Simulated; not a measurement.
## Structure types of TlBr compared at -0.54 GPa

Structure types of TlBr are relaxed in primitive cells with their symmetry kept at -0.54 GPa, on PAW files; LAPW relaxes the small cells further and takes the PAW cell for the others (marked *). The enthalpy is E + pV at zero temperature, without zero-point motion. Only the types listed were tried, and differences under about 5 meV/atom are mesh noise. The real phase may be another.

All numbers are LDA results (scalar-relativistic) from the program, with Fermi–Dirac smearing of 0.05 eV, no spin polarisation. Methods: LAPW: all electrons, basis error target 0.5 meV/atom; PAW: frozen-core files, cutoff 420 eV.

k meshes: rocksalt 12×12×12, CsCl 12×12×12, zincblende 11×11×11, WC 12×12×10, wurtzite 8×8×5.

Spin–orbit coupling is left out, which matters for the heavy atoms. The PAW files were made under PBE.

**Question.** Which type is lowest in enthalpy, and by how much?

**Answer.** CsCl, 2 meV/atom below rocksalt, which is within the noise of the k meshes. The whole table:

```csv
start type,ends as,"a, b, c (Å)",V (Å³/atom),"H − H(lowest), LAPW (meV/atom)","same, PAW"
rocksalt,"rocksalt, Fm-3m","6.467, 6.467, 6.467",33.81,2.2,2.1
CsCl,"CsCl, Pm-3m","3.862, 3.862, 3.862",28.80,0.0,0.0
zincblende,"zincblende, F-43m","7.237, 7.237, 7.237",47.37,127.6,127.6
WC,"WC, P-6m2","4.350, 4.350, 4.077",33.40,24.0,24.0
wurtzite*,"flat h-MgO, P6_3/mmc","5.489, 5.489, 6.445",42.04,57.7,57.8
```

Cost: 10 timed runs behind this (inputs of 2 to 4 atoms) took 4.3 to 75 s of wall time each (median 24 s), on 2 threads of Arm Neoverse V1. Launch command: `dft run input.yaml --threads 2 --pin off --max-ram 5120MiB --backend cpu --events-out ev --progress --plain --runs-dir out`. The hosts were shared, so the times are rough. The program was a development build.
